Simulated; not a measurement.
The calculation used DFT PBE, scalar-relativistic, plane waves, PAW. All cells share a 420 eV cutoff and Γ-centred k meshes spaced at most 0.3 Å⁻¹ (0.19 for metals, 2π included).

Temperature and zero-point effects are left out. The comparison covers the computed candidates alone. For metals, differences of a few meV/atom aren't resolved. Spin–orbit coupling is left out. No run is spin-polarised.

(1) Which is lower for PtC, the wurtzite or the caesium chloride structure, and by how much?

(2) Which is lower for PtC, the zinc blende or the rock salt structure, and by how much?

(3) Which is lower for PtC, the rock salt or the caesium chloride structure, and by how much?

Answers

(1) The wurtzite structure, by 1061 meV/atom. It takes 13.2 Å³/atom against 11.1.

(2) The zinc blende structure, by 578 meV/atom. It takes 13.1 Å³/atom against 11.1.

(3) The rock salt structure, by 532 meV/atom. It takes 11.1 Å³/atom against 11.1.

Cost: 7 of the runs behind this (PBE cell relaxation) took 20 s to 2.4 min of wall time each (median 30 s), on 1 to 4 threads of Arm Neoverse V2 (where recorded). Some hosts were shared, and the program was a development build.
